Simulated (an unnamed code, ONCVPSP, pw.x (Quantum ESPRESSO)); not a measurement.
# What a changed setting does to a pw.x run (diamond Ge)

Potential: optimised norm-conserving Vanderbilt (ONCV), ONCVPSP 4.0.1.1 (patched build), PBEsol; core [Ar] 3d10, reference 4s2 4p2; waves: 4s: rc 1.70 bohr, ncon 4, nbas 8, qcut 3.7 1/bohr, 2 projectors, debl 2.4 Ha; 4p: rc 2.40 bohr, ncon 4, nbas 8, qcut 3.6 1/bohr, 1 projector; d scattering state at 0.23 Ha: rc 2.50 bohr, ncon 4, nbas 8, qcut 2.9 1/bohr, 2 projectors, debl 2 Ha; local part: polynomial inside 1.40 bohr (lpopt 5, dvloc0 6 Ha); core correction: Teter function, fcfact 2.75, rcfact 1.65.

The reference run (k-mesh 8³, cutoffs 120/480 Ry, Fermi–Dirac 0.01 Ry, mixing_beta 0.4, conv_thr 1e-9, no spin) gives 0.56 GPa at 22.872 Å³/atom, where all-electron LAPW gives 0.03 GPa. This run, with its own iteration cap, changes tot_charge to 3, a wrong or extreme entry chosen on purpose.

```
&control
  calculation='scf', prefix='x', pseudo_dir='./', outdir='./tmp', tstress=.true., disk_io='none'
/
&system
  ibrav=0, nat=2, ntyp=1, ecutwfc=120, ecutrho=480, nbnd=11,
  occupations='smearing', smearing='fd', degauss=0.01, tot_charge=3
/
&electrons
  conv_thr=1e-09, mixing_beta=0.4, electron_maxstep=70
/
ATOMIC_SPECIES
Ge 1.0 Ge.UPF
CELL_PARAMETERS angstrom
  0.00000000 2.83858158 2.83858158
  2.83858158 0.00000000 2.83858158
  2.83858158 2.83858158 0.00000000
ATOMIC_POSITIONS crystal
Ge 0.0000 0.0000 0.0000
Ge 0.2500 0.2500 0.2500
K_POINTS automatic
8 8 8 0 0 0
```

```bash
pw.x < Ge.scf.in > Ge.scf.out
```

Question: How does the run end?

Answer: It converges in 9 iterations; the free energy moves by -5.37 eV/atom and the pressure by -89.89 GPa. The cell is charged against a uniform background, so energy and pressure depend on the zero of the potential and are not those of the crystal.

```
Message from routine setup:
     using ibrav=0 with symmetry is DISCOURAGED, use correct ibrav instead
     lattice parameter (alat)  =       7.5860  a.u.
     unit-cell volume          =     308.6958 (a.u.)^3
     number of electrons       =         5.00
     number of Kohn-Sham states=           11
     kinetic-energy cutoff     =     120.0000  Ry
     charge density cutoff     =     480.0000  Ry
     scf convergence threshold =      1.0E-09
     Exchange-correlation= PBESOL
     number of k points=    29  Fermi-Dirac smearing, width (Ry)=  0.0100
     iteration #  1     ecut=   120.00 Ry     beta= 0.40
     total energy              =     -19.65399090 Ry
     estimated scf accuracy    <       0.05054991 Ry
     iteration #  2     ecut=   120.00 Ry     beta= 0.40
     total energy              =     -19.65021440 Ry
     estimated scf accuracy    <       0.01531894 Ry
     iteration #  3     ecut=   120.00 Ry     beta= 0.40
     total energy              =     -19.65089994 Ry
     estimated scf accuracy    <       0.00003693 Ry
     [... 3 iterations left out ...]
     iteration #  7     ecut=   120.00 Ry     beta= 0.40
     total energy              =     -19.65091375 Ry
     estimated scf accuracy    <          8.4E-09 Ry
     iteration #  8     ecut=   120.00 Ry     beta= 0.40
     total energy              =     -19.65091374 Ry
     estimated scf accuracy    <          2.0E-09 Ry
     iteration #  9     ecut=   120.00 Ry     beta= 0.40
     the Fermi energy is     2.6361 ev
!    total energy              =     -19.65091374 Ry
     estimated scf accuracy    <          9.0E-12 Ry
     smearing contrib. (-TS)   =      -0.00647249 Ry
     The total energy is F=E-TS. E is the sum of the following terms:
     one-electron contribution =       1.97575336 Ry
     hartree contribution      =       0.64533645 Ry
     xc contribution           =      -6.19795261 Ry
     ewald contribution        =     -16.06757845 Ry
     convergence has been achieved in   9 iterations
          total   stress  (Ry/bohr**3)                   (kbar)     P=     -893.31
     Message from routine punch:
     Nothing written, as per user request (disk_io='none')
```

The run took about 26 s on one core of a shared host (Intel(R) Xeon(R) 6975P-C, 192 threads, 378 GiB, load 95).

Quantum ESPRESSO was version 7.5.
